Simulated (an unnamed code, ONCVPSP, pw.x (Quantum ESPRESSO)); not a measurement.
## tungsten: does the ONCV potential hold in the solid?

ONCVPSP 4.0.1.1 (patched build) input, shortened (lines: element, Z, core and valence counts, functional; n l f; lmax; l rc ep ncon nbas qcut; lloc lpopt rc5 dvloc0; l nproj debl; icmod fcfact rcfact), LDA (Perdew-Wang 92), scalar-relativistic:

```
  W 74.00   11    3  -001012      upf
    1    0    2.00
    2    0    2.00
    2    1    6.00
    3    0    2.00
    3    1    6.00
    3    2   10.00
    4    0    2.00
    4    1    6.00
    4    2   10.00
    4    3   14.00
    5    0    2.00
    5    1    6.00
    5    2    4.00
    6    0    2.00
    2
    0    2.70    0.00    4    7    2.10
    1    1.85    0.00    3    6    5.80
    2    1.70    0.00    3    7    6.20
    4    5    1.65    6.00
    0    2    0.90
    1    3    2.90
    2    2    1.90
    2    0.75    0.85
```

Atomic tests: cutoffs needed: 14 Ha and 17 Ha (the cutoffs (Ha) at which the residual kinetic energy of the hardest occupied pseudo-wave falls to 1 and 0.1 mHa per electron); ghost test: no bound ghost flagged; GHOST(+) flagged for s at 53.6 eV; largest excitation error: -23 meV (all-electron minus pseudo) for 5p6 5d4 6s0, out of 4 test configurations.

Crystal test: fcc W in pw.x 7.5, no spin, 14³ k-points, Fermi–Dirac smearing 0.01 Ry, cutoffs 50/200 Ry. The reference is all-electron LAPW (unnamed code) with the same functional, mesh and smearing; V0 and B0 come from Birch–Murnaghan fits to the pressures at five volumes. Errors are pseudo minus all-electron; Δ is the rms difference of the E(V) curves that follow from these fits, minima aligned, over ±6 % about the mean V0. Mesh and smearing are coarse, so the numbers serve the comparison and aren't converged zero-temperature values; the lattice is a test structure that the element need not adopt.

All-electron: a0 = 3.975 Å (V0 = 15.70 Å³/atom), B0 = 309.7 GPa.

**Question.** How far does the potential miss the all-electron equation of state?

**Answer.** mean pressure error (GPa): -2.14; a0 (Å): 3.966; a0 error (%): -0.23; B0 error (%): -0.0; Δ (meV/atom): 7.3.

```json
{"V (Å³/atom)": "14.903", "P all-electron (GPa)": "17.87", "P pseudo (GPa)": "15.28"}
{"V (Å³/atom)": "15.295", "P all-electron (GPa)": "8.51", "P pseudo (GPa)": "6.18"}
{"V (Å³/atom)": "15.687", "P all-electron (GPa)": "0.24", "P pseudo (GPa)": "-1.87"}
{"V (Å³/atom)": "16.079", "P all-electron (GPa)": "-7.07", "P pseudo (GPa)": "-8.98"}
{"V (Å³/atom)": "16.471", "P all-electron (GPa)": "-13.52", "P pseudo (GPa)": "-15.26"}
```

**Question.** At the middle volume, how do free energy and pressure move when the wave cutoff is lowered (ecutrho kept at four times it)?

**Answer.**

| cutoff (Ry) | shift of F (meV/atom) | shift of P (GPa) |
| --- | --- | --- |
| 22 | +1066.6 | -53.21 |
| 30 | +50.2 | -4.03 |
| 40 | +0.6 | -0.03 |

Input at the middle volume:

```
&control
  calculation='scf', prefix='x', pseudo_dir='./', outdir='./tmp', tstress=.true., disk_io='none'
/
&system
  ibrav=0, nat=1, ntyp=1, ecutwfc=50, ecutrho=200, nbnd=14,
  occupations='smearing', smearing='fd', degauss=0.01
/
&electrons
  conv_thr=1e-09, mixing_beta=0.4, electron_maxstep=70
/
ATOMIC_SPECIES
W 1.0 W.UPF
CELL_PARAMETERS angstrom
  0.00000000 1.98687235 1.98687235
  1.98687235 0.00000000 1.98687235
  1.98687235 1.98687235 0.00000000
ATOMIC_POSITIONS crystal
W 0.0000 0.0000 0.0000
K_POINTS automatic
14 14 14 0 0 0
```

```bash
pw.x < W.scf.in > W.scf.out
```

Lines of the output:

```
Message from routine setup:
     using ibrav=0 with symmetry is DISCOURAGED, use correct ibrav instead
     lattice parameter (alat)  =       5.3099  a.u.
     unit-cell volume          =     105.8611 (a.u.)^3
     number of electrons       =        12.00
     number of Kohn-Sham states=           14
     kinetic-energy cutoff     =      50.0000  Ry
     charge density cutoff     =     200.0000  Ry
     scf convergence threshold =      1.0E-09
     Exchange-correlation= SLA  PW   NOGX NOGC
     number of k points=   104  Fermi-Dirac smearing, width (Ry)=  0.0100
     iteration #  1     ecut=    50.00 Ry     beta= 0.40
     total energy              =    -111.93976122 Ry
     estimated scf accuracy    <       0.03076240 Ry
     iteration #  2     ecut=    50.00 Ry     beta= 0.40
     total energy              =    -111.93949060 Ry
     estimated scf accuracy    <       0.00488683 Ry
     iteration #  3     ecut=    50.00 Ry     beta= 0.40
     total energy              =    -111.93998467 Ry
     estimated scf accuracy    <       0.00023671 Ry
     iteration #  4     ecut=    50.00 Ry     beta= 0.40
     total energy              =    -111.94000077 Ry
     estimated scf accuracy    <       0.00000297 Ry
     iteration #  5     ecut=    50.00 Ry     beta= 0.40
     total energy              =    -111.94000167 Ry
     estimated scf accuracy    <       0.00000012 Ry
     iteration #  6     ecut=    50.00 Ry     beta= 0.40
     the Fermi energy is    20.5534 ev
!    total energy              =    -111.94000169 Ry
     estimated scf accuracy    <          3.9E-10 Ry
     smearing contrib. (-TS)   =      -0.00503868 Ry
     The total energy is F=E-TS. E is the sum of the following terms:
     one-electron contribution =       1.20157354 Ry
     hartree contribution      =       8.80142367 Ry
     xc contribution           =     -34.01750277 Ry
     ewald contribution        =     -87.92045745 Ry
     convergence has been achieved in   6 iterations
          total   stress  (Ry/bohr**3)                   (kbar)     P=      -18.70
     Message from routine punch:
     Nothing written, as per user request (disk_io='none')
```

The run at the middle volume (104 k-points, 6 iterations) took about 14 s on one core of a shared host (Neoverse-N1, 64 threads, 124 GiB, load 54).
